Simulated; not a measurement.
All numbers below come from DFT PBE, scalar-relativistic, plane waves, PAW. Settings: cutoff 420 eV, Γ-centred meshes spaced at most about 0.3 Å⁻¹, and about 0.25 Å⁻¹ or finer for metals (2π included), Gaussian smearing. No spin polarisation in the final relaxations.

Temperature and zero-point effects are left out.

Compare these two cells of B, each relaxed at this level.

1.

```xyz
9
Lattice="3.2283 0.0000 0.0000 -1.6142 2.7958 0.0000 0.0000 0.0000 6.6474" Properties=species:S:1:pos:R:3 pbc="T T T"
B     0.8071    1.3979    0.4960
B     1.6142    0.0000    4.9276
B    -0.8071    1.3979    2.7118
B     0.8071    1.3979    3.9356
B     1.6142    0.0000    1.7198
B    -0.8071    1.3979    6.1514
B     0.0000    0.0000    3.3237
B     0.0000    0.0000    1.1079
B     0.0000    0.0000    5.5395
```

2.

```xyz
6
Lattice="2.2738 1.3128 2.4922 -2.2738 1.3128 2.4922 0.0000 -2.6256 2.4922" Properties=species:S:1:pos:R:3 pbc="T T T"
B     0.0000   -1.0041    2.0757
B     0.8696    0.5021    2.0757
B    -0.8696    0.5021    2.0757
B    -0.8696   -0.5021    5.4009
B     0.0000    1.0041    5.4009
B     0.8696   -0.5021    5.4009
```

Question: Which form is favoured at zero pressure, and by what margin per atom?

Answer: Cell 2 is lower, by 227 meV/atom. Cell 1 has space group P6_222 (No. 180), 6.7 Å³/atom and no gap on its mesh; cell 2 has space group R-3m (No. 166), 7.4 Å³/atom and no gap. Counting all near atoms (those within 1.25 times the shortest such distance or 1.15 times the sum of covalent radii; a plus sign parts nearer from farther groups; a slash parts the counts of unlike sites), cell 1 has B 4/2+4 and cell 2 has B 5. The lower one is the more open, so pressure narrows the difference. Both come from invented guesses. A third cell relaxed alike, in C2/m, lies 189 meV/atom below the lower of the two. The part of the Crystallography Open Database at hand lists B in space groups No. 58, 134, 166; sharing a group (R-3m) doesn't make a cell the listed structure.

Cells relaxed within their symmetry can be saddle points.

Time and hardware: 3 of the runs behind this (PBE cell relaxation; inputs of 5 to 9 atoms) needed 19 s to 2.3 min of wall time each, on one thread of Arm Neoverse V2 or Intel Xeon Platinum 8259CL (Skylake/Cascade Lake). Launch command: `dft run input.yaml --threads 1 --pin off --max-ram 2560MiB --backend cpu --events-out ev --progress --plain --runs-dir out`. The hosts were shared, so the times are rough. The program was a development build.
